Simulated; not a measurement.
Level of theory: DFT PBE, scalar-relativistic, plane waves, PAW. Settings: cutoff 420 eV, Γ-centred meshes spaced at most about 0.3 Å⁻¹, and about 0.25 Å⁻¹ or finer for metals (2π included), Gaussian smearing. Collinear spin in cells that started with moments and kept them past the coarse steps, no spin elsewhere.

All energies are static (0 K, no zero-point motion).

Two relaxed structures of Sc2TaO2:

A. (no spin)

```
Sc Ta O
1.0
     3.23408    0.00000    0.00000
    -1.61704    2.80079    0.00000
     0.00000    0.00000    7.60673
Sc Ta O
2 1 2
Direct
  0.33333 0.66667 0.67874
  0.66667 0.33333 0.32126
  0.00000 0.00000 0.00000
  0.33333 0.66667 0.16359
  0.66667 0.33333 0.83641
```

B. (site moments Ta 0.4 μB)

```
Sc Ta O
1.0
    -1.73670    1.73670    7.01253
     1.73670   -1.73670    7.01253
     1.73670    1.73670   -7.01253
Sc Ta O
2 1 2
Direct
  0.32637 0.32637 0.00000
  0.67363 0.67363 0.00000
  0.00000 0.00000 0.00000
  0.25000 0.75000 0.50000
  0.75000 0.25000 0.50000
```

Question: Which form is favoured at zero pressure, and by what margin per atom?

Answer: B is lower, by 104 meV/atom. A has space group P-3m1 (No. 164), 13.8 Å³/atom and no gap on its mesh; B has space group I4/mmm (No. 139), 16.9 Å³/atom and no gap. Counting O atoms around Sc and Ta (those within 1.25 times the shortest such distance or 1.15 times the sum of covalent radii, 1.27 where that leaves under three; the shortest distance is added where it exceeds 1.18 times the sum of covalent radii), A has Sc 3, Ta 6 and B has Sc 4, Ta 8 from 3.9 Å. Their magnetic states differ too, which can make part of the margin. The lower one is the more open, so pressure narrows the difference. In A, Sc has 3 O at 2.22 Å and 3 Ta at 3.08 Å; around Ta lie 6 O at 2.24 Å and 6 Sc at 3.08 Å; O has 3 Sc at 2.22 Å and 3 Ta at 2.24 Å. In B, around Sc lie 4 O at 2.04 Å, 4 Sc at 3.26 Å, 4 Ta at 3.46 Å and 4 Sc at 3.47 Å; Ta is surrounded by 8 Sc at 3.46 Å, 4 Ta at 3.47 Å and 8 O at 3.91 Å; around O lie 4 Sc at 2.04 Å, 4 O at 2.46 Å, 4 O at 3.47 Å and 4 Ta at 3.91 Å. Both come from invented guesses.

These runs have no spin–orbit coupling, which can matter for Ta. In P-3m1 an odd number of electrons in the primitive cell allows no gap without spin; a larger cell or a magnetic state could open one. Another magnetic order may lie lower. Cells relaxed within their symmetry can be saddle points.

Run times: of two of the runs behind this (PBE cell relaxation; inputs of 5 atoms), the shorter took 7.1 min of wall time and the longer 15 min, on one thread of Intel Xeon at 2.5 GHz (Skylake/Cascade Lake). Launch command: `dft run input.yaml --threads 1 --pin off --max-ram 2560MiB --backend cpu --events-out ev --progress --plain --runs-dir out`. The hosts were shared, so the times are rough. The program was a development build.
